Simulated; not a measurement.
These are results of DFT PBE, scalar-relativistic, plane waves, PAW, and for the lanthanide a 4f-in-core norm-conserving potential, not measurements. Cutoff 630 eV, Γ-centred meshes of about 0.25 Å⁻¹ or finer for metals and 0.3 Å⁻¹ for insulators (2π included), Gaussian smearing. No spin polarisation.

Temperature and zero-point effects are left out.

Two forms of DyAs₄Os were relaxed alike.

A.

```
CELL_PARAMETERS angstrom
4.09288 0.00000 0.00000
0.00000 4.09288 0.00000
0.00000 0.00000 7.55222
ATOMIC_POSITIONS crystal
Dy 0.00000 0.00000 0.00000
As 0.50000 0.00000 0.70956
As 0.00000 0.50000 0.29044
As 0.50000 0.00000 0.29044
As 0.00000 0.50000 0.70956
Os 0.50000 0.50000 0.50000
```

B.

```
CELL_PARAMETERS angstrom
-2.37118 2.37118 5.47934
2.37118 -2.37118 5.47934
2.37118 2.37118 -5.47934
ATOMIC_POSITIONS crystal
Dy 0.50000 0.50000 0.00000
As 0.86523 0.36523 0.50000
As 0.63477 0.13477 0.50000
As 0.13477 0.63477 0.50000
As 0.36523 0.86523 0.50000
Os 0.00000 0.00000 0.00000
```

Question: Which form is favoured at zero pressure, and by what margin per atom?

Answer: A is lower, by 215 meV/atom. A has space group P4/mmm (No. 123), 21.1 Å³/atom and no gap on its mesh; B has space group I4/mmm (No. 139), 20.5 Å³/atom and no gap. B holds As–As pairs (shortest 2.53 Å); in A the shortest As–As distance is 2.89 Å, near bonding range too. In A, Dy has 8 As at 3.00 Å; As has 2 Os at 2.59 Å, 4 As at 2.89 Å, 2 Dy at 3.00 Å and 1 As at 3.17 Å; Os is surrounded by 8 As at 2.59 Å. In B, Dy is surrounded by 8 As at 2.79 Å and 4 Os at 3.35 Å; As has 1 As at 2.53 Å, 2 Dy at 2.79 Å, 2 Os at 2.79 Å and 1 As at 2.95 Å; around Os lie 8 As at 2.79 Å and 4 Dy at 3.35 Å. Both come from trial cells of a structure search.

Spin–orbit coupling, which can matter for Os, is left out. Trial moments fell under 0.15 μB along the way in P4/mmm and I4/mmm; another start might hold them. Cells relaxed within their symmetry can be saddle points.

The lanthanide is trivalent by construction, without f bands, f moments or other valences.

Wall-clock times, where recorded: PBE single point (2 runs, 6 atoms), 29 to 45 s each on one thread; PBE cell relaxation (2 runs, 6 atoms), 2.2 to 6 min each on one thread; PBE phonon run, 13 min on 3 threads. They ran on Arm Neoverse V2. Launch command of the longest: `dft run input.yaml --threads 3 --pin off --max-ram 8448MiB --backend cpu --events-out ev --progress --plain --runs-dir out`. The times give a sense of scale, and aren't a controlled comparison. The hosts were shared with other jobs. The program was a development build.
